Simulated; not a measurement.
**LiNbO3 under strain — quadrupolar parameters**

The cell is a COD entry, relaxed with PBE at fixed cell and then changed (z stretched by 1 %, ions relaxed).

```
Li Nb O
1.0
     2.60600    1.50457    4.83318
    -2.60600    1.50457    4.83318
     0.00000   -3.00915    4.83318
Li Nb O
2 2 6
Direct
  0.35622 0.35622 0.35622
  0.64378 0.64378 0.64378
  0.14409 0.14409 0.14409
  0.85591 0.85591 0.85591
  0.56165 0.95396 0.21577
  0.21577 0.56165 0.95396
  0.95396 0.21577 0.56165
  0.43835 0.04604 0.78423
  0.78423 0.43835 0.04604
  0.04604 0.78423 0.43835
```

Atoms are numbered from 1 in the order listed; like atoms form one site, named after its first atom.

Computed with an electronic-structure code: DFT, PBE, plane waves and PAW, scalar-relativistic, 420 eV cutoff, Γ-centred 7×7×7 k-points, Fermi–Dirac smearing 0.02 eV.

C_Q = eQV_zz/h, which is 24.18 MHz for Q = 1 b and V_zz = 10²¹ V/m²; η = (V_xx − V_yy)/V_zz.

⁷Li: I = 3/2, Q = -40.10 mb; Nb-93: I = 9/2, Q = -320.0 mb; ¹⁷O: I = 5/2, Q = -25.58 mb. Nuclear quadrupole moments: year-2017 set (Pyykkö).

(1) Which values are expected at the nuclei?

Answers

(1) 

```
site  atoms (order as listed)                               first shell  V_zz (10²¹ V/m²)     η  C_Q (MHz)
  Li                     1, 2                        6 O at 2.15–2.28 Å             0.032  0.00     -0.031
  Nb                     3, 4                        6 O at 1.89–2.15 Å              7.51  0.00      -58.1
   O        5, 6, 7, 8, 9, 10  2 Nb at 1.89–2.15 Å, 2 Li at 2.15–2.28 Å              1.93  0.73      -1.19
```

An axis of threefold or higher order runs through Li and Nb, so V_zz lies along it and η is zero.

Without spin–orbit coupling (the program notes it for Nb) the gradients can shift by some per cent, and by up to a factor of two, as the program warns.

The run behind this (10 atoms in its input) took 8.5 s of wall time on 4 threads of Intel Xeon Platinum 8488C (Sapphire Rapids), with a peak memory of 0.67 GiB. Command: `dft run input.yaml --threads 4 --pin off --max-ram 8192MiB --backend cpu --events-out ev --progress --plain --runs-dir out`. The host was shared with other jobs. The program was a development build.
